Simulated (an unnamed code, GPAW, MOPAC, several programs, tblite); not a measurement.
ZnO (honeycomb monolayer) from semi-empirical methods to plane-wave DFT

ZnO as a honeycomb monolayer, relaxed with r2SCAN in the unnamed code, was computed with several methods. The sheet's in-plane cell has a = 3.241 Å, b = 3.241 Å (γ = 120.0°), and its outermost atoms lie 0.00 Å apart along the normal. Zn has 3 O at 1.87 Å; O has 3 Zn at 1.87 Å. The structure was generated, not taken from experiment, and needn't be the ground state; spin polarisation is off.

```
Zn O
1.0
     3.24060    0.00000    0.00000
    -1.62030    2.80644    0.00000
     0.00000    0.00000   24.60000
Zn O
1 1
Direct
  0.33333 0.66667 0.33333
  0.66667 0.33333 0.33333
```
Periodic in the plane only; c spans the vacuum.

Gaps and times are for a single point on this cell. Times are rough, from shared hosts (Arm Neoverse V1), and each method has its own mesh and cell size. PM6 (MOPAC), PM7 (MOPAC), GFN1-xTB (tblite), GFN2-xTB (tblite) treat a cluster of cells at its zone centre, which samples few k points: where these miss a band edge, the gap comes out too large for that reason alone. Gaps from k meshes are read at a limited set of points (mesh, symmetry points, PBE's band edges), so each method's own least gap may be somewhat smaller. xTB and the PM methods were fitted mostly to molecules, and can miss a solid's gap by electronvolts. Minimal bases can be far off for gaps. GLLB-SC's gap includes the derivative discontinuity. d marks a direct gap, i an indirect one (no mark: not told apart).

```csv
method,kind,gap (eV),atoms computed,processor time
PM7 (MOPAC),semi-empirical,2.84,18,-
PM6 (MOPAC),semi-empirical,3.53,18,-
GFN1-xTB (tblite),tight binding,2.22,18,-
GFN2-xTB (tblite),tight binding,1.45,18,-
light PBE (260 eV and a coarse mesh),light plane-wave,1.73 d,2,2.4 s
PBE/single zeta (GPAW),small basis,1.94 d,2,-
PBE,semilocal,1.66 d,2,8.1 s
r2SCAN,semilocal,2.06 d,2,20 s
GLLB-SC (GPAW),model potential,3.65,2,-
```

Against r2SCAN (2.06 eV) and with closed or daggered gaps left aside, the nearest gap at the points sampled is that of PBE/single zeta (GPAW) (-0.12 eV) and the farthest that of GLLB-SC (GPAW) (+1.59 eV). r2SCAN is only a yardstick of convenience: semilocal gaps usually lie below measured ones, which GLLB-SC and hybrids aim to mend.
